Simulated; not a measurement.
Input

```yaml
crystal:
  lattice:
    - [3.0372253606, 0.0, 0.0]
    - [-1.5186126803, 2.6303143193, 0.0]
    - [0.0, 0.0, 11.4022262634]
  atoms:
    - { symbol: Nd, position: [0.0, 1.0, 1.0], spin: 3.346 }
    - { symbol: Nd, position: [0.0, 0.0, 0.5], spin: 3.346 }
    - { symbol: Nd, position: [0.3333333333, 0.6666666667, 0.75], spin: -3.294 }
    - { symbol: Nd, position: [0.6666666667, 0.3333333333, 0.25], spin: -3.294 }
hamiltonian:
  xc: lda
  pseudopotentials:
    kind: paw
    paw:
      Nd: "pseudopotentials/Nd.paw"
basis:
  ecutwfc: 420
  fft_grid_basis: typed
kpoints:
  mp_grid: { grid: [16, 16, 4], shift: [0, 0, 0] }
magnetization:
  spin_polarized: true
scf:
  occupations: { method: fermi_dirac, width: 0.05 }
```

Output

```
Warning: the record states the generating functional pbe (its physics header spells it `PBE`), which answers neither for hamiltonian.xc's functional nor for the lda family's — results may be inconsistent (PPs are generated against a specific XC)
band count auto-derived: 59 (N_el = 56.0; filled up to band 28; 42 by the electrons, moments and atoms)
Engine: dft, x86_64-unknown-linux-gnu
Pseudopotentials: kind: paw
Pseudopotential: Nd, paw, valence charge 14, recommended cutoff 420 eV (normal) 
Functional definition: SPW92
  exchange = slater_x
  correlation = pw_c
Crystal: 4 atoms, lattice volume = 91.091 Å³
Basis set: ecut = 420 eV, 1743 PW (Γ)
Bands: 59, of which v1, the nominal top of the filled ones, is band 28 counted from 1 (27 counted from 0)
Symmetry: 24 space group operations
Space group: P63/mmc (ITA 194), of the structure as read, at distance tolerance 4.5e-5 Å
Magnetic group: BNS 194.263 (UNI 1493), of the structure as read, at distance tolerance 4.5e-5 Å
k-points: 90 of 1024
Non-local potential: Nd, projectors of the file, l = 0: 3, l = 1: 2, l = 2: 2, l = 3: 3
PAW form: soft (Blöchl's): semilocal exchange-correlation on the pseudo side does not see the compensation charge
PAW frozen core: Nd, regenerated for the run's functional, and the local potential with it (the file was generated under x = pbe(κ = 0.804, μ = 0.2195149727645171), c = pbe(β = 0.06672455060314922))
PAW one-centre angular grid: Nd, 590 points (default); XC on 64 Gauss nodes
Initial density: superposition of atomic densities (chi_scale 0.1, normalization cell)
Starting moments: Σ|m| = 13.28 μB on 4 of 4 sites
Initial wavefunctions: pseudopotential atomic-orbital guess
Functional: x = slater, c = lda
SCF iter   1: F=—  HF=-28575.000651 eV  |F-HF|=—  |Δ(HF+E_count)|=         —  Δρ=5.87e-2 (↑5.75e-2 ↓5.87e-2)  dr2=3.27e0  dr2_m=2.04e0  M=0.126 μB ∫|m|=12.228 μB  β_m=0.30  ethr=3.10e-3  ⟨swp⟩=4.8  Hψ=33846  notcnv=0  defer=253
Mixer restart at iter 1: flushing history
spin=Collinear: Kerker preconditioning applied to the charge; magnetization (m = ρ↑ − ρ↓) channel mixes plain (no charge-response kernel on spin).
SCF iter   2: F=—  HF=-28574.608867 eV  |F-HF|=—  |Δ(HF+E_count)|=   3.92e-1  Δρ=4.00e-2 (↑3.96e-2 ↓4.00e-2)  dr2=9.70e-1  dr2_m=1.10e0  M=0.103 μB ∫|m|=12.666 μB  β_m=0.48  ethr=3.10e-3  ⟨swp⟩=3.2  Hψ=18570  notcnv=0  defer=2397
SCF iter   3: F=—  HF=-28574.693971 eV  |F-HF|=—  |Δ(HF+E_count)|=   8.51e-2  Δρ=1.60e-2 (↑1.60e-2 ↓1.59e-2)  dr2=2.90e-2  dr2_m=2.03e-1  M=0.089 μB ∫|m|=13.249 μB  β_m=0.73  ethr=1.73e-3  ⟨swp⟩=3.2  Hψ=18653  notcnv=0  defer=2397
SCF iter   4: F=—  HF=-28575.013984 eV  |F-HF|=—  |Δ(HF+E_count)|=   3.20e-1  Δρ=8.39e-3 (↑8.17e-3 ↓8.39e-3)  dr2=6.61e-2  dr2_m=3.69e-2  M=0.095 μB ∫|m|=13.691 μB  β_m=0.86  ethr=5.19e-5  ⟨swp⟩=3.0  Hψ=22084  notcnv=0  defer=2533
SCF iter   5: F=—  HF=-28575.260337 eV  |F-HF|=—  |Δ(HF+E_count)|=   2.46e-1  Δρ=2.52e-3 (↑2.52e-3 ↓2.01e-3)  dr2=1.24e-2  dr2_m=1.43e-3  M=0.119 μB ∫|m|=14.123 μB  β_m=0.93  ethr=5.19e-5  ⟨swp⟩=3.4  Hψ=21920  notcnv=0  defer=2533
SCF iter   6: F=—  HF=-28575.266417 eV  |F-HF|=—  |Δ(HF+E_count)|=   6.08e-3  Δρ=1.02e-3 (↑3.81e-4 ↓1.02e-3)  dr2=1.01e-3  dr2_m=3.14e-4  M=0.118 μB ∫|m|=14.136 μB  β_m=0.81  ethr=2.21e-5  ⟨swp⟩=2.2  Hψ=20129  notcnv=0  defer=2627
SCF iter   7: F=—  HF=-28575.268421 eV  |F-HF|=—  |Δ(HF+E_count)|=   2.00e-3  Δρ=4.30e-4 (↑4.30e-4 ↓1.90e-4)  dr2=1.66e-4  dr2_m=5.92e-5  M=0.127 μB ∫|m|=14.170 μB  β_m=0.75  ethr=1.81e-6  ⟨swp⟩=2.0  Hψ=18210  notcnv=0  defer=2627
SCF iter   8: F=—  HF=-28575.268841 eV  |F-HF|=—  |Δ(HF+E_count)|=   4.20e-4  Δρ=1.53e-4 (↑1.53e-4 ↓1.51e-4)  dr2=2.52e-5  dr2_m=1.41e-5  M=0.127 μB ∫|m|=14.188 μB  β_m=0.88  ethr=2.96e-7  ⟨swp⟩=2.0  Hψ=17483  notcnv=0  defer=2627
SCF iter   9: F=—  HF=-28575.268914 eV  |F-HF|=—  |Δ(HF+E_count)|=   7.30e-5  Δρ=2.18e-5 (↑9.53e-6 ↓2.18e-5)  dr2=6.14e-7  dr2_m=7.95e-8  M=0.128 μB ∫|m|=14.200 μB  β_m=0.94  ethr=4.50e-8  ⟨swp⟩=2.0  Hψ=16984  notcnv=0  defer=2627
SCF iter  10: F=—  HF=-28575.268915 eV  |F-HF|=—  |Δ(HF+E_count)|=   9.46e-7  Δρ=1.69e-5 (↑5.92e-6 ↓1.69e-5)  dr2=2.40e-7  dr2_m=7.63e-8  M=0.128 μB ∫|m|=14.200 μB  β_m=0.97  ethr=1.10e-9  ⟨swp⟩=2.0  Hψ=15489  notcnv=0  defer=2627
SCF iter  11: F=—  HF=-28575.268915 eV  |F-HF|=—  |Δ(HF+E_count)|=   6.35e-7  Δρ=4.64e-6 (↑1.90e-6 ↓4.64e-6)  dr2=3.34e-8  dr2_m=5.04e-9  M=0.128 μB ∫|m|=14.199 μB  β_m=0.98  ethr=4.29e-10  ⟨swp⟩=2.0  Hψ=16627  notcnv=0  defer=2627
SCF iter  12: F=—  HF=-28575.268915 eV  |F-HF|=—  |Δ(HF+E_count)|=   2.30e-8  Δρ=1.23e-6 (↑1.23e-6 ↓6.47e-7)  dr2=2.51e-9  dr2_m=3.75e-10  M=0.128 μB ∫|m|=14.199 μB  β_m=0.98  ethr=5.97e-11  ⟨swp⟩=2.0  Hψ=15911  notcnv=0  defer=2627
SCF iter  13: F=-28575.268915 eV  HF=-28575.268915 eV  |F-HF|=2.78e-9  |Δ(HF+E_count)|=   2.03e-9  Δρ=1.58e-6 (↑1.58e-6 ↓2.19e-7)  dr2=2.75e-9  dr2_m=5.21e-10  M=0.129 μB ∫|m|=14.199 μB  ethr=4.48e-12  ⟨swp⟩=1.1  Hψ=27352  notcnv=0
SCF 1 converged in 13 iterations: F = -28575.268915 eV  dr2 = 2.75e-9
SCF converged after 13 iterations
Magnetization: 0.1285 μB (28.0643 up, 27.9357 down)
Absolute magnetization: 14.1989 μB (∫|ρ↑−ρ↓|, with the PAW one-centre terms)
Spin contamination: 6.3494 ħ² per cell (⟨S²⟩ above its minimum at these occupations)
Per-site moments (μB) at R_I (Å): [(3.341922537031044, 1.2528554612479876), (3.3419225370310413, 1.2528554612479876), (-3.294585088606115, 1.2528554612479876), (-3.294585088606115, 1.2528554612479876)]
Free energy (F): -28575.268915 eV
Harris-Foulkes:  -28575.268915 eV  (|F-HF|=2.78e-9)
Internal energy: -28575.080106 eV  (E = F + TS)
E sigma→0 (E₀):  -28575.174511 eV
Entropy (-TS):   -0.188810 eV (-47.202 meV/atom)
Fermi energy:    18.368231 eV
--- Per-component energies (eV) ---
  E_band       = 294.397848
  E_kinetic    = 1480.209455
  E_local      = -2027.583173  (includes V_loc(G=0)·N_el)
  E_nonlocal   = 207.548305
  E_hartree    = 872.427464
  E_xc         = -904.882137
  E_vxc        = -986.969804  (∫ρ·V_xc dr)
  E_paw        = -22471.992399  (= ΣΔE_a)
  E_vpaw       = -123.660028  (= ΣTr[D̂ρ^β])
  E_aug_tail   = -0.000000  (compensation charges beyond the density's cutoff)
  E_ewald      = -5733.653258
  E_core_change = 2.845638  (= ΣΔE_core)
  E_smearing   = -0.188810  (= −TS)
  E_closure    = -0.000000  (closes the sum)
  Σ components = -28575.268915   (vs F -28575.268915, Δ=0.00e0)
```

The f occupation was not exhaustively searched.

The run behind this (4 atoms in its input) took 17 s on 4 threads (processor not recorded). The program was a development build.
